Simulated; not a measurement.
The elements of this relaxed trial crystal are hidden behind letters.

```
lattice vectors (Å)
   3.9355    0.0000    0.0000
  -1.9678    3.4083    0.0000
   0.0000    0.0000   19.7317
fractional positions
X 0.6667 0.3333 0.3709
X 0.3333 0.6667 0.8709
Z 0.3333 0.6667 0.0573
Z 0.3333 0.6667 0.1941
Z 0.6667 0.3333 0.5573
Z 0.6667 0.3333 0.6941
Q 0.6667 0.3333 0.0193
Q 0.0000 0.0000 0.2316
Q 0.3333 0.6667 0.5193
Q 0.0000 0.0000 0.7316
```

Method: DFT PBE, scalar-relativistic, plane waves, PAW. Settings of the last relaxation (10-atom cell): 420 eV, 12×12×2 k points, Gaussian smearing of 0.10 eV, no spin polarisation.

- Space group: P6_3mc (No. 186)
- Conventional cell: a = 3.936 Å, c = 19.732 Å
- Volume per atom: 26.47 Å³
- Density: 3.12 g/cm³
- Energy over the elements: −0.39 eV/atom
- Gap on the 12×12×2 mesh of the 10-atom cell: 0 eV (a metal)

Energies are uncorrected and count from the elements' standard states at the same level.

Problem. X is an s-block element of period 6, Z is a p-block element of period 3 and Q is a p-block element of period 3. Which elements are they?

Solution. X = Cs, Z = Al, Q = P, so the formula is CsAl2P2. Density times volume gives a mean mass of 3.12 × 26.47/1.6605 = 49.7 u per atom, and this set has 49.8 u. Cs has 6 P at 3.57–3.71 Å, 1 Al at 3.68 Å, 6 Cs at 3.94 Å and 3 Al at 4.16 Å; Al on its first site is surrounded by 3 P at 2.39 Å, 1 Al at 2.70 Å and 1 Cs at 3.68 Å; P on its first site is surrounded by 3 Al at 2.39 Å and 3 Cs at 3.71 Å; 2 more sites not described. Swapping Al and P leaves the mass as it is, so only the distances can place them.

Symmetry constrained the relaxation, so the result can be a saddle point.

Wall time of the runs with 10 atoms in the input, where recorded: PBE single point, 11 s; PBE cell relaxation (2 runs), 76 s to 3.8 min each. They ran on one thread of Intel Xeon at 2.5 GHz (Skylake/Cascade Lake). Launch command: `dft run input.yaml --threads 1 --pin off --max-ram 2560MiB --backend cpu --events-out ev --progress --plain --runs-dir out`. Each time covers all that its run computed. The hosts were shared with other jobs. The program was a development build.
